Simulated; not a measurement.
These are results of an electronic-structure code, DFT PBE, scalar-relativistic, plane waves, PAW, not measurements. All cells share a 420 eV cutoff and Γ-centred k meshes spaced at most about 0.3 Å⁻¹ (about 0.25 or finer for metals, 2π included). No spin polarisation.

Each guess is relaxed in cell and atoms at zero pressure, on a coarse mesh first where it starts far from rest and then on a converged one. The steps can't lower the symmetry of the start, but it can rise. Energies are static (0 K, no zero-point motion).

Two unrelaxed guesses for Mg₃Si₂N:

A.

```cif
data_structure
_symmetry_space_group_name_H-M 'P-3m1'
_symmetry_Int_Tables_number 164
_cell_length_a 4.2418
_cell_length_b 4.2418
_cell_length_c 6.7628
_cell_angle_alpha 90.000
_cell_angle_beta 90.000
_cell_angle_gamma 120.000
_cell_volume 105.38
loop_
_atom_site_label
_atom_site_type_symbol
_atom_site_symmetry_multiplicity
_atom_site_Wyckoff_symbol
_atom_site_fract_x
_atom_site_fract_y
_atom_site_fract_z
_atom_site_occupancy
Mg1 Mg 2 d 0.66667 0.33333 0.64463 1
Mg2 Mg 1 b 0.00000 0.00000 0.50000 1
Si1 Si 2 d 0.66667 0.33333 0.25459 1
N1 N 1 a 0.00000 0.00000 0.00000 1
```

B.

```cif
data_structure
_symmetry_space_group_name_H-M 'P-4m2'
_symmetry_Int_Tables_number 115
_cell_length_a 3.3866
_cell_length_b 3.3866
_cell_length_c 7.4222
_cell_angle_alpha 90.000
_cell_angle_beta 90.000
_cell_angle_gamma 90.000
_cell_volume 85.13
loop_
_atom_site_label
_atom_site_type_symbol
_atom_site_symmetry_multiplicity
_atom_site_Wyckoff_symbol
_atom_site_fract_x
_atom_site_fract_y
_atom_site_fract_z
_atom_site_occupancy
Mg1 Mg 1 b 0.50000 0.50000 0.00000 1
Mg2 Mg 2 g 0.00000 0.50000 0.38200 1
Si1 Si 2 g 0.00000 0.50000 0.73400 1
N1 N 1 a 0.00000 0.00000 0.00000 1
```

Problem. Which guess leads to the lower structure, and by how much?

Solution. B ends lower, by 86 meV/atom. A: P-3m1 at 17.6 Å³/atom → P-3m1 at 15.7 Å³/atom; B: P-4m2 at 14.2 Å³/atom → P-4m2 at 16.3 Å³/atom. Counting Mg or Si atoms around N (for each partner element, those within 1.25 times its shortest distance or 1.15 times the sum of covalent radii, where it is the nearest in units of that sum or under 1.3; the shortest distance is added where it is long for a bond), the end of A has N 8 from 2.6 Å and the end of B has N 4. End of A. Conventional cell: a = 4.452 Å, c = 5.482 Å. Mg on a site of symmetry 3m is surrounded by 3 N at 2.64 Å, 2 Si at 2.71–2.77 Å, 3 Mg at 2.84 Å, 3 Si at 3.00 Å and 3 Mg at 3.34 Å; Si is surrounded by 5 Mg at 2.63–2.77 Å, 3 Si at 2.82 Å, 3 Mg at 3.00 Å and 3 N at 3.36 Å; N has 8 Mg at 2.64–2.74 Å and 6 Si at 3.36 Å; 1 more site not described. End of B. Conventional cell: a = 3.015 Å, c = 10.760 Å. Mg on a site of symmetry -4m2 has 4 N at 2.13 Å and 4 Si at 2.75 Å; around Si lie 2 N at 2.75 Å, 6 Mg at 2.75–2.84 Å and 4 Si at 3.01 Å; N has 4 Mg at 2.13 Å and 4 Si at 2.75 Å; 1 more site not described.

Ends held by symmetry can be saddle points. Neither end is the lowest form computed: that has space group P4/mmm (No. 123) and lies 189 meV/atom below the better end. Even the lowest of the cells shown lies +0.27 eV/atom against the elements. Some types were kept out of the candidates beforehand, so the set may lack a known form.
